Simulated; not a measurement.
All numbers below come from DFT PBE, scalar-relativistic, plane waves, PAW. All cells share a 420 eV cutoff and Γ-centred k meshes spaced at most about 0.3 Å⁻¹ (about 0.25 or finer for metals, 2π included). No spin polarisation.

Each guess is relaxed in cell and atoms at zero pressure, on a coarse mesh first where it starts far from rest and then on a converged one. The steps can't lower the symmetry of the start, but it can rise. Energies are static (0 K, no zero-point motion).

Two unrelaxed guesses for Hf2TaN2:

A.

```xyz
5
Lattice="3.5122 0.0000 0.0000 -1.7561 3.0417 0.0000 0.0000 0.0000 6.2537" Properties=species:S:1:pos:R:3 pbc="T T T"
Hf    1.7561    1.0139    4.4283
Hf    0.0000    2.0278    1.8254
Ta    0.0000    0.0000    0.0000
N     1.7561    1.0139    2.3434
N     0.0000    2.0278    3.9103
```

B.

```xyz
5
Lattice="0.0000 2.4578 5.9014 2.4457 0.0000 5.9014 2.4457 2.4578 0.0000" Properties=species:S:1:pos:R:3 pbc="T T T"
Hf    1.2228    1.2289    2.9507
Hf    3.6685    3.6867    8.8521
Ta    2.4457    2.4578    5.9014
N     2.4457    2.4578    1.6854
N     2.4457    2.4578   10.1174
```

**Question.** Which guess leads to the lower structure, and by how much?

**Answer.** B ends lower, by 29 meV/atom. A: P-3m1 at 13.4 Å³/atom → P-3m1 at 16.8 Å³/atom; B: Fmmm at 14.2 Å³/atom → I4/mmm at 18.0 Å³/atom. Counting N atoms around Hf and Ta (those within 1.25 times the shortest such distance or 1.15 times the sum of covalent radii, 1.27 where that leaves under three; a plus sign parts nearer from farther groups; the shortest distance is added where it exceeds 1.18 times the sum of covalent radii), the end of A has Hf 3+1, Ta 6 from 3.8 Å and the end of B has Hf 4, Ta 2. End of A. Conventional cell: a = 3.402 Å, c = 8.377 Å. Hf has 3 N at 2.03 Å, 1 N at 2.39 Å and 3 Ta at 3.36 Å; Ta has 6 Hf at 3.36 Å, 6 Ta at 3.40 Å and 6 N at 3.80 Å; N has 3 Hf at 2.03 Å, 1 Hf at 2.39 Å, 3 N at 2.71 Å, 6 N at 3.40 Å and 3 Ta at 3.80 Å. End of B. Conventional cell: a = 4.266 Å, c = 9.896 Å. Around Hf lie 4 N at 2.18 Å, 4 Hf at 3.02 Å and 4 Ta at 3.27 Å; around Ta lie 2 N at 2.03 Å and 8 Hf at 3.27 Å; N has 1 Ta at 2.03 Å and 4 Hf at 2.18 Å.

Ends held by symmetry can be saddle points. Neither end is the lowest form computed: that has space group R-3m (No. 166) and lies 278 meV/atom below the better end. For metals, differences of a few meV/atom aren't resolved. Spin–orbit coupling, which can matter for Hf and Ta, is left out. Some types were kept out of the candidates beforehand, so the set may lack a known form.
